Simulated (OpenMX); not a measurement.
# MoSe (Pm-3m) in OpenMX: relaxation of cell and atoms with PBE

Aim: the relaxation of cell and atoms of MoSe with PBE.

Everything below comes from runs of OpenMX 3.8.5. Logs are shortened: lines on timing, memory, paths and dates and some standing lists are left out, and cuts for length are marked.

## (1) The cell of the first run

Symmetry: Pm-3m, No. 221, cubic system. Conventional cell: a = 3.500 Å, b = 3.500 Å, c = 3.500 Å, α = 90.00°, β = 90.00°, γ = 90.00°. Around Mo (site symmetry m-3m) lie 8 Se at 3.03 Å. Around Se (site symmetry m-3m) lie 8 Mo at 3.03 Å.

The cell was built by a generator and needn't be a form met in nature.

## (2) Relaxation of cell and atoms, PBE (as made, not relaxed: species swapped into the GdTl type (Pm-3m, No. 221))

MoSe.dat

```
System.CurrrentDirectory             ./
System.Name                          MoSe
DATA.PATH                            ./DFT_DATA13
level.of.stdout                      1
level.of.fileout                     0
Species.Number                       2
<Definition.of.Atomic.Species
  Mo  Mo7.0-s3p2d2           Mo_PBE13
  Se  Se7.0-s3p2d2           Se_PBE13
Definition.of.Atomic.Species>

Atoms.Number                         2
Atoms.SpeciesAndCoordinates.Unit     FRAC
<Atoms.SpeciesAndCoordinates
    1  Mo    0.0000000000    0.0000000000    0.0000000000   7.000  7.000
    2  Se    0.5000000000    0.5000000000    0.5000000000   3.000  3.000
Atoms.SpeciesAndCoordinates>

Atoms.UnitVectors.Unit               Ang
<Atoms.UnitVectors
     3.5002295900    0.0000000000    0.0000000000
     0.0000000000    3.5002295900    0.0000000000
     0.0000000000    0.0000000000    3.5002295900
Atoms.UnitVectors>

scf.XcType                           GGA-PBE
scf.SpinPolarization                 off
scf.ElectronicTemperature            580.226
scf.energycutoff                     400.0
scf.maxIter                          100
scf.EigenvalueSolver                 band
scf.Kgrid                            5 5 5
scf.Mixing.Type                      rmm-diisk
scf.Init.Mixing.Weight               0.05
scf.Min.Mixing.Weight                0.001
scf.Max.Mixing.Weight                0.3
scf.Mixing.History                   25
scf.Mixing.StartPulay                8
scf.criterion                        1.0e-8
MD.Type                              RFC5
MD.maxIter                           30
MD.Opt.criterion                     1.0e-3
MD.Opt.DIIS.History                  5
MD.Opt.StartDIIS                     10
MD.Opt.EveryDIIS                     200
```

Potentials or basis: OpenMX 2013 PBE set, Mo7.0-s3p2d2, Se7.0-s3p2d2, grid cutoff 400 Ry.

Started as:

```
$ openmx MoSe.dat -nt 1 > MoSe.std
```

MoSe.out:

```text
Required cutoff energy (Ryd) for 3D-grids = 487.0333
      Used cutoff energy (Ryd) for 3D-grids = 487.0323, 487.0337, 487.0338
  Num. of grids of a-, b-, and c-axes = 42, 42, 42

  Num.Grid1.    42
  Num.Grid2.    42
  Num.Grid3.    42

  Cell_Volume =    213.727079356696 (Bohr^3)
  GridVol     =      0.002884773234 (Bohr^3)
  Cell vectors (bohr) of the grid cell (gtv)
    gtv_a =  0.142354426544,  0.000000010621, -0.000000032718
    gtv_b =  0.000000010621,  0.142354231828,  0.000000020349
    gtv_c = -0.000000032718,  0.000000020349,  0.142354211958
    |gtv_a| =  0.142354426544
    |gtv_b| =  0.142354231828
    |gtv_c| =  0.142354211958

***********************************************************

***********************************************************
                  SCF history at MD= 1
***********************************************************

   SCF=   1  NormRD=  1.000000000000  Uele= -16.712289813431
   SCF=   2  NormRD=  1.197517218207  Uele= -16.823622052045
   SCF=   3  NormRD=  1.121865006355  Uele= -16.858193106262
   SCF=   4  NormRD=  0.554266046442  Uele= -17.126900643560
   SCF=   5  NormRD=  0.300897834249  Uele= -17.289946754920
   SCF=   6  NormRD=  0.194448784267  Uele= -17.356632812802
   SCF=   7  NormRD=  0.130450761791  Uele= -17.386456989165
   SCF=   8  NormRD=  0.088585274882  Uele= -17.406062159279
   SCF=   9  NormRD=  0.013202172461  Uele= -17.428859895899
   SCF=  10  NormRD=  0.017780083831  Uele= -17.437460512344
   SCF=  11  NormRD=  0.000403405366  Uele= -17.432130102527
   SCF=  12  NormRD=  0.000032349239  Uele= -17.432172308506
   SCF=  13  NormRD=  0.000006675499  Uele= -17.432160744784
   SCF=  14  NormRD=  0.000000987739  Uele= -17.432160908971
   SCF=  15  NormRD=  0.000000572452  Uele= -17.432161066097
   SCF=  16  NormRD=  0.000000112749  Uele= -17.432161242028
   SCF=  17  NormRD=  0.000000065049  Uele= -17.432161259955
   SCF=  18  NormRD=  0.000000001803  Uele= -17.432161283709
   SCF=  19  NormRD=  0.000000000023  Uele= -17.432161284400

***********************************************************
        Total energy (Hartree) at MD = 1
***********************************************************

  Uele.        -17.432161284400

  Ukin.         25.196606879785
  UH0.        -752.598317196981
  UH1.           0.013310824982
  Una.         -33.072310298504
  Unl.           4.593720531260
  Uxc0.         -6.402797005165
  Uxc1.         -6.402797005165
  Ucore.       688.751006662961
  Uhub.          0.000000000000
  Ucs.           0.000000000000
  Uzs.           0.000000000000
  Uzo.           0.000000000000
  Uef.           0.000000000000
  UvdW           0.000000000000
  Utot.        -79.921576606827

  Note:
[... 19 lines left out ...]
  (see also PRB 72, 045121(2005) for the energy contributions)

  Chemical potential (Hartree)      -0.159368879930

***********************************************************
                  SCF history at MD= 2
***********************************************************

   SCF=   1  NormRD=  1.000000000000  Uele= -17.447246879807
   SCF=   2  NormRD=  0.009052318850  Uele= -17.448650573694
   SCF=   3  NormRD=  0.006202529353  Uele= -17.450032999250
   SCF=   4  NormRD=  0.003311346532  Uele= -17.450622290617
   SCF=   5  NormRD=  0.001157807720  Uele= -17.451950548674
   SCF=   6  NormRD=  0.000023268457  Uele= -17.451672507481
   SCF=   7  NormRD=  0.000001829943  Uele= -17.451675079990
   SCF=   8  NormRD=  0.000000084128  Uele= -17.451674622342
   SCF=   9  NormRD=  0.000000026909  Uele= -17.451674618044

***********************************************************
        Total energy (Hartree) at MD = 2
***********************************************************

  Uele.        -17.451674618044

  Ukin.         25.218821696472
  UH0.        -757.517328976377
  UH1.           0.013121771393
  Una.         -33.109618104219
  Unl.           4.595759239739
  Uxc0.         -6.409534281930
  Uxc1.         -6.409534281930
  Ucore.       693.691565025876
  Uhub.          0.000000000000
  Ucs.           0.000000000000
  Uzs.           0.000000000000
  Uzo.           0.000000000000
  Uef.           0.000000000000
  UvdW           0.000000000000
  Utot.        -79.926747910977
[... 367 lines left out ...]
  Uele.        -17.800679218703

  Ukin.         25.711032652153
  UH0.       -1188.307983797380
  UH1.           0.009351806097
  Una.         -33.891458278004
  Unl.           4.639747432704
  Uxc0.         -6.524657247980
  Uxc1.         -6.524657247980
  Ucore.      1124.921870569180
  Uhub.          0.000000000000
  Ucs.           0.000000000000
  Uzs.           0.000000000000
  Uzo.           0.000000000000
  Uef.           0.000000000000
  UvdW           0.000000000000
  Utot.        -79.966754111209

  Chemical potential (Hartree)      -0.154706927536

***********************************************************
           Eigenvalues (Hartree) of SCF KS-eq.
***********************************************************

   Chemical Potential (Hatree) =  -0.15470692753569
   Number of States            =  19.99999999999997
   Eigenvalues
              Up-spin           Down-spin

   kloop=0
   k1=  -0.40000 k2=  -0.40000 k3=  -0.40000

    1   -2.39628938187753  -2.39628938187753
    2   -1.45476430078672  -1.45476430078672
    3   -1.45455759323899  -1.45455759323899
    4   -1.45455738592073  -1.45455738592073
    5   -0.64622835942063  -0.64622835942063
    6   -0.42020009009698  -0.42020009009698
[... 9 lines left out ...]
   16    0.05981712157188   0.05981712157188
   17    0.32074301466189   0.32074301466189
   [... 21 higher levels ...]

   kloop=1
   k1=  -0.40000 k2=  -0.40000 k3=  -0.20000

    1   -2.39674948428620  -2.39674948428620
    2   -1.45530724056514  -1.45530724056514
    3   -1.45514284925264  -1.45514284925264
    4   -1.44916106629317  -1.44916106629317
    5   -0.67493379977833  -0.67493379977833
    6   -0.40408321689341  -0.40408321689341
[... 9 lines left out ...]
   16    0.18508345146477   0.18508345146477
   17    0.32253497574470   0.32253497574470
   [... 21 higher levels ...]

   [... 60 further k-points ...]

   kloop=62
   k1=   0.00000 k2=  -0.00000 k3=   0.00000

    1   -2.39848284227470  -2.39848284227470
    2   -1.44714711897945  -1.44714711897945
    3   -1.44714706591875  -1.44714706591875
    4   -1.44714698983955  -1.44714698983955
    5   -0.76310034733842  -0.76310034733842
    6   -0.28737211776098  -0.28737211776098
[... 9 lines left out ...]
   16    0.19263760164593   0.19263760164593
   17    0.54298503460908   0.54298503460908
   [... 21 higher levels ...]

***********************************************************
                History of cell optimization
***********************************************************

  MD_iter   SD_scaling     |Maximum grad|     Maximum step        Utot
                           (Hartree/Bohr)        (Ang)         (Hartree)

    1       1.25981732       0.03739367       0.02492911     -79.92157661
    2       1.25981732       0.03605347       0.02403565     -79.92674791
    3       1.25981732       0.03475651       0.02317101     -79.93157240
    4       1.25981732       0.03338341       0.02225560     -79.93607435
    5       3.14954331       0.03182068       0.05303447     -79.94022938
    6       3.14954331       0.02759766       0.04599609     -79.94933503
    7       3.14954331       0.02280878       0.03801464     -79.95605891
    8       3.14954331       0.01809911       0.03016518     -79.96060271
    9       7.87385826       0.01368372       0.05701552     -79.96344149
   10       7.87385826       0.00359714       0.00366474     -79.96652172
   11       7.87385826       0.00285349       0.01406194     -79.96660227
   12       7.87385826       0.00012190       0.00000000     -79.96675411

***********************************************************
                   Mulliken populations
***********************************************************

  Total spin moment (muB)   0.000000000

                    Up spin      Down spin     Sum           Diff
      1   Mo      6.787783331  6.787783331  13.575566661   0.000000000
      2   Se      3.212216669  3.212216669   6.424433339   0.000000000

 Sum of MulP: up   =    10.00000 down          =    10.00000
              total=    20.00000 ideal(neutral)=    20.00000

  Decomposed Mulliken populations

    1   Mo          Up spin      Down spin     Sum           Diff
            multiple
  s           0    1.002557907  1.002557907   2.005115815   0.000000000
   sum over m      1.002557907  1.002557907   2.005115815   0.000000000
  s           1    0.197633661  0.197633661   0.395267322   0.000000000
   sum over m      0.197633661  0.197633661   0.395267322   0.000000000
  s           2   -0.010842738 -0.010842738  -0.021685476   0.000000000
   sum over m     -0.010842738 -0.010842738  -0.021685476   0.000000000
   sum over m+mul  1.189348831  1.189348831   2.378697662   0.000000000
  px          0    0.996884986  0.996884986   1.993769972   0.000000000
  py          0    0.996884994  0.996884994   1.993769987   0.000000000
  pz          0    0.996884981  0.996884981   1.993769962   0.000000000
   sum over m      2.990654961  2.990654961   5.981309922   0.000000000
  px          1    0.074141866  0.074141866   0.148283732   0.000000000
  py          1    0.074142319  0.074142319   0.148284638   0.000000000
  pz          1    0.074142238  0.074142238   0.148284475   0.000000000
   sum over m      0.222426423  0.222426423   0.444852846   0.000000000
   sum over m+mul  3.213081384  3.213081384   6.426162768   0.000000000
  d3z^2-r^2   0    0.538494094  0.538494094   1.076988188   0.000000000
  dx^2-y^2    0    0.538494595  0.538494595   1.076989190   0.000000000
  dxy         0    0.462859041  0.462859041   0.925718083   0.000000000
  dxz         0    0.462858250  0.462858250   0.925716499   0.000000000
  dyz         0    0.462858014  0.462858014   0.925716029   0.000000000
   sum over m      2.465563994  2.465563994   4.931127989   0.000000000
  d3z^2-r^2   1   -0.017219597 -0.017219597  -0.034439193   0.000000000
  dx^2-y^2    1   -0.017219583 -0.017219583  -0.034439166   0.000000000
  dxy         1   -0.015257223 -0.015257223  -0.030514446   0.000000000
  dxz         1   -0.015257247 -0.015257247  -0.030514494   0.000000000
  dyz         1   -0.015257229 -0.015257229  -0.030514458   0.000000000
   sum over m     -0.080210878 -0.080210878  -0.160421757   0.000000000
   sum over m+mul  2.385353116  2.385353116   4.770706232   0.000000000

    2   Se          Up spin      Down spin     Sum           Diff
            multiple
  s           0    0.924776724  0.924776724   1.849553448   0.000000000
   sum over m      0.924776724  0.924776724   1.849553448   0.000000000
  s           1    0.017505918  0.017505918   0.035011836   0.000000000
   sum over m      0.017505918  0.017505918   0.035011836   0.000000000
  s           2    0.002557964  0.002557964   0.005115929   0.000000000
   sum over m      0.002557964  0.002557964   0.005115929   0.000000000
   sum over m+mul  0.944840606  0.944840606   1.889681212   0.000000000
  px          0    0.642851654  0.642851654   1.285703307   0.000000000
  py          0    0.642852366  0.642852366   1.285704731   0.000000000
  pz          0    0.642852217  0.642852217   1.285704433   0.000000000
   sum over m      1.928556236  1.928556236   3.857112472   0.000000000
  px          1    0.017928321  0.017928321   0.035856642   0.000000000
  py          1    0.017928012  0.017928012   0.035856024   0.000000000
  pz          1    0.017928117  0.017928117   0.035856234   0.000000000
   sum over m      0.053784450  0.053784450   0.107568900   0.000000000
   sum over m+mul  1.982340686  1.982340686   3.964681371   0.000000000
  d3z^2-r^2   0    0.040340148  0.040340148   0.080680296   0.000000000
  dx^2-y^2    0    0.040340194  0.040340194   0.080680388   0.000000000
  dxy         0    0.065181994  0.065181994   0.130363988   0.000000000
  dxz         0    0.065181994  0.065181994   0.130363988   0.000000000
  dyz         0    0.065181894  0.065181894   0.130363787   0.000000000
   sum over m      0.276226224  0.276226224   0.552452447   0.000000000
  d3z^2-r^2   1    0.003753983  0.003753983   0.007507966   0.000000000
  dx^2-y^2    1    0.003753880  0.003753880   0.007507761   0.000000000
  dxy         1    0.000433823  0.000433823   0.000867646   0.000000000
  dxz         1    0.000433747  0.000433747   0.000867493   0.000000000
  dyz         1    0.000433721  0.000433721   0.000867442   0.000000000
   sum over m      0.008809154  0.008809154   0.017618308   0.000000000
   sum over m+mul  0.285035378  0.285035378   0.570070755   0.000000000

***********************************************************
    Cell vectors (Ang.) and derivatives of total energy
             with respect to them (Hartree/Bohr)
***********************************************************

 a1 =   3.16389    0.00000   -0.00000   dE/da1 =  -0.00012    0.00000   -0.00000
 a2 =   0.00000    3.16389    0.00000   dE/da2 =   0.00000   -0.00012   -0.00000
 a3 =  -0.00000    0.00000    3.16389   dE/da3 =  -0.00000   -0.00000   -0.00012

***********************************************************
       xyz-coordinates (Ang) and forces (Hartree/Bohr)
***********************************************************

<coordinates.forces
  2
    1    Mo    -0.00000   0.00000  -0.00000  -0.000000004273  0.000000006256 -0.000000011502
    2    Se     1.58194   1.58194   1.58194   0.000000001410 -0.000000002430  0.000000004358
coordinates.forces>

***********************************************************
       Fractional coordinates of the final structure
***********************************************************

     1     Mo     0.99999999748783   0.00000001474997   0.99999997253604
     2     Se     0.49999999292693   0.50000001171612   0.49999997767046
```

It took 24 min on 1 thread of Intel Xeon Platinum 8259CL at 2.50GHz (Skylake/Cascade Lake), shared host; peak memory 1 GiB.

Results:

```
Free energy                            : -2176.0326 eV
Relaxed volume                         : 15.84 Å³/atom
Relaxed cell                           : a = 3.164 Å, b = 3.164 Å, c = 3.164 Å, α = 90.00°, β = 90.00°, γ = 90.00°
Space group after relaxing (to 0.05 Å) : Pm-3m (No. 221)
Energy gained by relaxing              : 614.7 meV/atom
Ionic steps                            : 12
Pressure after relaxing                : 0.1 GPa
Band gap on the k mesh                 : none (metal or under the smearing width)
Mulliken charges                       : Mo +0.42; Se -0.42 e
```

The path:
| step | energy change (eV) | largest force (eV/Å) | pressure (GPa) | volume (Å³) |
| --- | --- | --- | --- | --- |
| 1 | 0.0000 | 0.0000 | -25.15 | 42.88 |
| 2 | -0.1407 | 0.0000 | -24.59 | 41.97 |
| 3 | -0.2720 | 0.0000 | -24.04 | 41.11 |
| 4 | -0.3945 | 0.0000 | -23.40 | 40.29 |
| 5 | -0.5076 | 0.0000 | -22.60 | 39.51 |
| 6 | -0.7553 | 0.0000 | -20.23 | 37.69 |
| 7 | -0.9383 | 0.0000 | -17.18 | 36.16 |
| 8 | -1.0620 | 0.0000 | -13.96 | 34.93 |
| 9 | -1.1392 | 0.0000 | -10.75 | 33.97 |
| 10 | -1.2230 | 0.0000 | -2.93 | 32.21 |
| 11 | -1.2252 | 0.0000 | -2.33 | 32.10 |
| 12 | -1.2293 | 0.0000 | 0.10 | 31.67 |

Final structure:
```
Mo Se
1.0
     3.16389    0.00000    0.00000
     0.00000    3.16389    0.00000
     0.00000    0.00000    3.16389
Mo Se
1 1
Direct
  0.00000 0.00000 0.00000
  0.50000 0.50000 0.50000
```

Caveat: the volume moved by over 15 % at a fixed basis, so the end points are rough; Mulliken charges move with the basis; volumes in these bases differ from converged ones by about 1 %, for some elements by several; the energies along the path lack the entropy term of the smearing; the basis of atomic orbitals isn't converged, which shifts pressures, moduli and gaps.
